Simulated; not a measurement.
Method: DFT PBE, scalar-relativistic, plane waves, PAW. Settings: cutoff 420 eV, Γ-centred meshes spaced at most about 0.3 Å⁻¹, and about 0.25 Å⁻¹ or finer for metals (2π included), Gaussian smearing. Collinear spin in cells that started with moments and kept them past the coarse steps, no spin elsewhere.

All energies are static (0 K, no zero-point motion). All come from trial cells, and lower structures may exist.

Problem. These unrelaxed guesses for ZrHF₂ are each relaxed within their symmetry. Order them by the energy at which they end, lowest first.
1.

```
CELL_PARAMETERS angstrom
3.40791 0.00000 0.00000
0.00000 3.40791 0.00000
0.00000 0.00000 3.33400
ATOMIC_POSITIONS crystal
Zr 0.50000 0.50000 0.00000
H 0.00000 0.00000 0.00000
F 0.00000 0.50000 0.50000
F 0.50000 0.00000 0.50000
```

2.

```
CELL_PARAMETERS angstrom
2.89765 0.00000 0.00000
0.00000 2.89765 0.00000
0.00000 0.00000 5.61244
ATOMIC_POSITIONS crystal
Zr 0.00000 0.00000 0.50000
H 0.00000 0.00000 0.00000
F 0.50000 0.50000 0.25627
F 0.50000 0.50000 0.74373
```

3.

```
CELL_PARAMETERS angstrom
3.26868 0.00000 0.00000
0.00000 3.26868 0.00000
0.00000 0.00000 4.55839
ATOMIC_POSITIONS crystal
Zr 0.50000 0.50000 0.50000
H 0.00000 0.00000 0.00000
F 0.00000 0.00000 0.50000
F 0.50000 0.50000 0.00000
```

Solution. 1 (ends in P4/mmm, 0 meV/atom), 2 (ends in P4/mmm, 186 meV/atom), 3 (ends in P4/mmm, 0.58 eV/atom).

In P4/mmm at 9.5 Å³/atom, P4/mmm at 10.1 Å³/atom an odd number of electrons in the primitive cell allows no gap without spin; a larger cell or a magnetic state could open one. With hydrogen, zero-point motion can shift such differences by 10 meV/atom or more. The magnetic state reached may not be the lowest. Cells relaxed within their symmetry can be saddle points. Some types were kept out of the candidates beforehand, so the set may lack a known form.

Cost: 3 of the runs behind this (PBE cell relaxation; inputs of 4 atoms) needed 1.8 to 7.9 min of wall time each, on one thread of Intel Xeon at 2.5 GHz (Skylake/Cascade Lake). Launch command: `dft run input.yaml --threads 1 --pin off --max-ram 2560MiB --backend cpu --events-out ev --progress --plain --runs-dir out`. The hosts were shared with other jobs. The program was a development build.
